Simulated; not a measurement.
# NiGe₂Pt: rattling a relaxed structure

The cell was found from a structure generator's guess, not taken from experiment.

Level of theory: DFT PBE, scalar-relativistic, plane waves, PAW. Cutoff 420 eV; k points 10×6×8 on the computed 8-atom cell (Γ-centred); Gaussian smearing, width 0.10 eV; no spin polarisation.

The cell below (8 atoms, space group Pmc2_1 (No. 26)) is relaxed within its symmetry.

```xyz
8
Lattice="3.6005 0.0000 0.0000 0.0000 6.0553 0.0000 0.0000 0.0000 5.6117" Properties=species:S:1:pos:R:3 pbc="T T T"
Ni    0.0000    5.7380    0.0252
Ni    0.0000    0.3173    2.8311
Ge    0.0000    1.9214    1.0338
Ge    1.8003    0.8586    4.5448
Ge    0.0000    4.1339    3.8396
Ge    1.8003    5.1967    1.7389
Pt    1.8003    3.4357    0.0079
Pt    1.8003    2.6196    2.8138
```

For the test it was strained at random (σ = 1.5 % a component), the atoms were moved at random (σ = 0.10 Å), and all was relaxed again on a coarse 6×4×4 mesh (in the run’s order of axes) with 0.20 eV smearing, with no symmetry imposed.

These runs have no spin–orbit coupling, which can matter for Pt. Trial moments died out on the coarse mesh, so the last step has no spin; another magnetic start might hold.

**Question.** Does it come back?

**Answer.** It returns, within 1 meV/atom of the unmoved cell on that mesh and with the same symmetry when read at 0.1 Å. No instability shows in this cell; modes of other wave vectors, which need another repeat, aren't tested.

Wall time of the runs with 8 atoms in the input, where recorded: PBE single point (2 runs), 13 to 67 s each; PBE cell relaxation (2 runs), 3.3 to 3.9 min each. They ran on 4 threads of AMD EPYC (Zen 3). Launch command: `dft run input.yaml --threads 4 --pin off --max-ram 8192MiB --backend cpu --events-out ev --progress --plain --runs-dir out`. Each time covers all that its run computed. The hosts were shared, so the times are rough. The program was a development build.
